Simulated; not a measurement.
The calculation used DFT PBE, scalar-relativistic, plane waves, PAW. All cells share a 420 eV cutoff and Γ-centred k meshes spaced about 0.3 Å⁻¹ or finer (0.25 for metals, 2π included). No spin polarisation.

Relaxed forms of Mg₃Te₂O:

Cell 1.

```cif
data_structure
_symmetry_space_group_name_H-M 'Cmcm'
_symmetry_Int_Tables_number 63
_cell_length_a 13.2065
_cell_length_b 6.7381
_cell_length_c 6.1685
_cell_angle_alpha 90.000
_cell_angle_beta 90.000
_cell_angle_gamma 90.000
_cell_volume 548.92
loop_
_atom_site_label
_atom_site_type_symbol
_atom_site_symmetry_multiplicity
_atom_site_Wyckoff_symbol
_atom_site_fract_x
_atom_site_fract_y
_atom_site_fract_z
_atom_site_occupancy
Mg1 Mg 8 g 0.63303 0.17440 0.75000 1
Mg2 Mg 4 a 0.00000 0.00000 0.50000 1
Te1 Te 8 g 0.84772 0.74515 0.25000 1
O1 O 4 c 0.00000 0.81060 0.75000 1
```

Cell 2.

```cif
data_structure
_symmetry_space_group_name_H-M 'Imm2'
_symmetry_Int_Tables_number 44
_cell_length_a 4.2028
_cell_length_b 13.1138
_cell_length_c 5.3347
_cell_angle_alpha 90.000
_cell_angle_beta 90.000
_cell_angle_gamma 90.000
_cell_volume 294.02
loop_
_atom_site_label
_atom_site_type_symbol
_atom_site_symmetry_multiplicity
_atom_site_Wyckoff_symbol
_atom_site_fract_x
_atom_site_fract_y
_atom_site_fract_z
_atom_site_occupancy
Mg1 Mg 4 d 0.00000 0.13172 0.18030 1
Mg2 Mg 2 b 0.50000 0.00000 0.85282 1
Te1 Te 4 d 0.50000 0.16061 0.50887 1
O1 O 2 a 0.00000 0.00000 0.99883 1
```

Question: Order them by Kohn–Sham gap, widest first, and say which is lowest in energy.

Answer: Gaps on the mesh: 1.67 eV for cell 1, 0.51 eV for cell 2. Lowest in energy is cell 1; cell 2 lies 136 meV/atom higher. The lowest form also has the widest gap. Counting O or Te atoms around Mg (for each partner element, those within 1.25 times its shortest distance or 1.15 times the sum of covalent radii, where it is the nearest in units of that sum or under 1.3; a plus sign parts groups by distance over the sum of covalent radii; a slash parts the counts of unlike sites): cell 1 (Cmcm, 22.9 Å³/atom) has Mg 5/2+4; cell 2 (Imm2, 24.5 Å³/atom) has Mg 4.

Gaps are read on each cell's k mesh and can be smaller between its points; Kohn–Sham gaps at this level usually fall short of measured ones. The missing spin–orbit coupling can work the other way here. Spin–orbit coupling, which can matter for Te, is left out. With atoms moved at random, cell 1 came back. Cell 2 had no clear such test and can be a saddle point. Some structure types and database cells were kept out of the candidates from the start, so a known form may be missing.

Time and hardware: of two of the runs behind this (PBE cell relaxation; inputs of 6 to 12 atoms), the shorter needed 12 min of wall time and the longer 15 min, on one thread of Arm Neoverse V1. Launch command: `dft run input.yaml --threads 1 --pin off --max-ram 2560MiB --backend cpu --events-out ev --progress --plain --runs-dir out`. The hosts were shared with other jobs. The program was a development build.
